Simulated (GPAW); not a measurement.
Runs of GPAW 26.7.0 on TiTe. The structure is cubic, space group Fm-3m (No. 225). Conventional cell: a = 6.100 Å, b = 6.100 Å, c = 6.100 Å, α = 90.00°, β = 90.00°, γ = 90.00°. Around Ti (site symmetry m-3m) lie 6 Te at 3.05 Å. Te (site symmetry m-3m) has 6 Ti at 3.05 Å as nearest neighbours. The cell comes from a database or a generator and needn't be the stable form of this composition.

```csv
task,level,potentials or basis,cell,gap on the mesh (eV),pressure (GPa),relaxed volume (Å³/atom)
relaxation of cell and atoms,PBE+D3(BJ),"GPAW PAW data sets (gpaw-data 1.2.1), pw",relaxed,none,-0.1,21.39
relaxation of cell and atoms,PBE+D3(op),"GPAW PAW data sets (gpaw-data 1.2.1), pw",relaxed,none,0.0,21.49
relaxation of cell and atoms,PBE,"GPAW PAW data sets (gpaw-data 1.2.1), pw",relaxed,none,0.0,22.43
relaxation of cell and atoms,RPBE,"the program's PAW data sets (release 1.2.1) made for this functional, pw",relaxed,none,-0.1,(a)
relaxation of cell and atoms,PBE+D3(BJ)+ATM,"GPAW PAW data sets (gpaw-data 1.2.1), pw",relaxed,none,0.0,21.49
relaxation of cell and atoms,PBE+D3,"GPAW PAW data sets (gpaw-data 1.2.1), pw",relaxed,none,0.0,22.00
relaxation of cell and atoms,PBE+D3M(BJ),"GPAW PAW data sets (gpaw-data 1.2.1), pw",relaxed,none,0.0,(b)
relaxation of the atoms,PBE,"GPAW PAW data sets (gpaw-data 1.2.1), pw",atoms relaxed from: strain = -0.02,none,-,-
```

Alike in all rows: no spin polarisation; k mesh 8 × 8 × 8; cutoff (eV) 600; smearing fermi-dirac 0.05 eV.

Task: Estimate the missing entries.

Result: (a) 23.11; (b) 18.99.

Caveats: the real-space grid changes only in steps as the cell moves; the volume moved by over 15 % at a fixed basis, so the end points are rough (some runs); pairwise dispersion overbinds metals, which lowers pressure and volume (some runs); the density grid can change from cell to cell, which puts small steps into energies and stress (some runs); the relaxation stopped at its first step, so nothing moved (some runs).

A k mesh can miss the band edges, and the runs leave out spin-orbit coupling on Te.

A gap of «none» marks a metal or a gap under the smearing width.

Run times: 8 timed runs behind this (inputs of 2 atoms) needed 32 to 92 s of wall time each (median 85 s), on one thread of Arm Neoverse V2. Among them: PBE relaxation, 32 s; RPBE cell relaxation, 74 s; PBE+D3(BJ) cell relaxation, 79 s; PBE cell relaxation, 90 s; PBE+D3 cell relaxation, 91 s. This isn't a like-for-like benchmark. The hosts were shared with other jobs, which can slow a run.
